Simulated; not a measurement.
Calculated with an electronic-structure code: ThGe2Pd2, settings compared

input.yaml:

```yaml
crystal:
  lattice:
    - [0.0, 4.285075, 0.0]
    - [4.285075, 0.0, 0.0]
    - [2.142537, 2.142537, -5.076181]
  atoms:
    - { symbol: Pd, position: [0.75, 0.25, 0.5] }
    - { symbol: Pd, position: [0.25, 0.75, 0.5] }
    - { symbol: Ge, position: [0.375, 0.375, 0.25] }
    - { symbol: Ge, position: [0.625, 0.625, 0.75] }
    - { symbol: Th, position: [0.0, 0.0, 0.0] }
  symmetry: { tolerance: 0.0003 }
kpoints:
  mp_grid: { grid: [5, 5, 5], shift: [0, 0, 0] }
magnetization:
  spin_polarized: false
scf:
  occupations: { method: gaussian, width: 0.1054 }
hamiltonian:
  pseudopotentials: { kind: paw }
  xc: pbe
basis:
  ecutwfc: 420
output:
  forces: true
  stress: true
  eigenvalues: true
```

The command:

```bash
dft run input.yaml --threads 1 --pin off --max-ram 2560MiB --backend cpu --events-out ev --progress --plain --runs-dir out
```

Origin of the cell: a known structure type with other elements, at an estimated volume, so it need not be a known compound.

Output of this run (shortened):

```
Pseudopotentials: kind: paw
Pseudopotential: Pd, paw, valence charge 18, recommended cutoff 420 eV (normal), Pd.paw
Pseudopotential: Ge, paw, valence charge 14, recommended cutoff 420 eV (normal), Ge.paw
Pseudopotential: Th, paw, valence charge 12, recommended cutoff 420 eV (normal), Th.paw
Functional definition: PBE
  exchange = pbe_x(kappa = kappa, mu = beta*pi^2/3)
  correlation = pbe_c(beta = beta)
Crystal: 5 atoms, lattice volume = 93.208 Å³
Basis set: ecut = 420 eV, 1793 PW (Γ), exchange–correlation on 60×60×80 points (8 copies of the dense FFT grid, shifted against one another)
Bands: 46, of which v1, the nominal top of the filled ones, is band 38 counted from 1 (37 counted from 0)
Symmetry: 16 space group operations
Space group: I4/mmm (ITA 139), of the structure as read, at distance tolerance 1.4e-3 Å
[… 7 lines left out …]
Initial density: superposition of atomic densities (neutral atoms: chi_scale 0, normalization atom), corrected by the library's trained network
Functional: x = pbe(κ = 0.804, μ = 0.219515), c = pbe(β = 0.066725)
SCF iter   1: F=—  HF=-35773.265586 eV  Δρ=2.94e-3  dr2=9.84e-3
SCF iter   2: F=—  HF=-35773.265701 eV  Δρ=1.39e-3  dr2=8.94e-4
SCF iter   3: F=—  HF=-35773.265902 eV  Δρ=6.96e-4  dr2=3.67e-4
SCF iter   4: F=—  HF=-35773.265953 eV  Δρ=1.21e-4  dr2=1.15e-5
SCF iter   5: F=—  HF=-35773.265938 eV  Δρ=4.07e-5  dr2=1.14e-6
SCF iter   6: F=—  HF=-35773.265937 eV  Δρ=1.84e-5  dr2=2.39e-7
SCF iter   7: F=-35773.265937 eV  HF=-35773.265937 eV  Δρ=4.38e-6  dr2=3.04e-8
SCF 1 converged in 7 iterations: F = -35773.265937 eV  dr2 = 3.04e-8
SCF converged after 7 iterations
Free energy (F): -35773.265937 eV
Harris-Foulkes:  -35773.265937 eV  (|F-HF|=1.68e-8)
Internal energy: -35773.249859 eV  (E = F + TS)
E sigma→0 (E₀):  -35773.257898 eV
Entropy (-TS):   -0.016078 eV (-3.216 meV/atom)
Fermi energy:    16.605413 eV
--- Per-component energies (eV) ---
  E_band       = -486.725203
  E_kinetic    = 1481.053251
  E_local      = -9673.197060  (includes V_loc(G=0)·N_el)
  E_nonlocal   = 1428.836631
  E_hartree    = 4173.122529
  E_xc         = -881.386679
  E_vxc        = -735.623961  (∫ρ·V_xc dr)
  E_paw        = -23590.235684  (= ΣΔE_a)
  E_vpaw       = -1334.049957  (= ΣTr[D̂ρ^β])
  E_aug_tail   = 0.001005  (compensation charges beyond the density's cutoff)
  E_ewald      = -8711.443853
  E_smearing   = -0.016078  (= −TS)
  Σ components = -35773.265937   (vs F -35773.265937, Δ=0.00e0)
--- Forces (eV/Å), atoms counted from 1 ---
  atom   1  Pd    -0.000000     0.000000    -0.000000
  atom   2  Pd     0.000000    -0.000000     0.000000
  atom   3  Ge     0.000000     0.000000     0.789774
  atom   4  Ge    -0.000000    -0.000000    -0.789774
  atom   5  Th     0.000000     0.000000     0.000000
  max |Σ_I F_I| component: 0.0 eV/Å
--- Stress (GPa, compression-positive) ---
        5.972963      -0.000000      -0.000000
       -0.000000       5.972963      -0.000000
       -0.000000      -0.000000       3.656468
  P = ⅓ Tr σ = 5.2008 GPa (52.008 kbar)
```

The same input was run again with these changes:

1. `basis.xc_grid` default → 2
2. `scf.mixing.preconditioner` default → none; `crystal.symmetry` { tolerance: 0.0003 } → { detect: false }
3. `basis.ecutwfc` 420 → "14.7 Ry"
4. `scf.convergence.dr2_threshold` default → 1.0e-08; `scf.mixing.algorithm` default → broyden; `scf.mixing.beta` default → 0.1; `scf.mixing.ndim` default → 16; `scf.lower_state_search` default → light

```
 run        end  SCF iterations  P (GPa)  max force component (eV/Å)  moment (μB)  ΔE(σ→0) (meV/atom)
base  converged               7     5.20                       0.790            –                   0
   1  converged               7     5.20                       0.790            –                0.00
   2  converged               7     5.20                       0.790            –                0.00
   3  converged               8     8.18                       0.426            –             8393.11
   4  converged              12     5.20                       0.790            –                0.00
```

Energies are compared only where functional, datasets, charge and starting cell are the same.

Not properties of the system: run 3 (too coarse or loose: `basis.ecutwfc` = "14.7 Ry").

Caveats of the base run: no spin-orbit coupling, though heavy elements are present; the k mesh is coarse if the cell is a metal.

Run 3: the cutoff lies below the datasets' advice.

The base run ran for 5.3 s of wall time on 1 CPU thread(s) of a shared host, from the program's own first density.
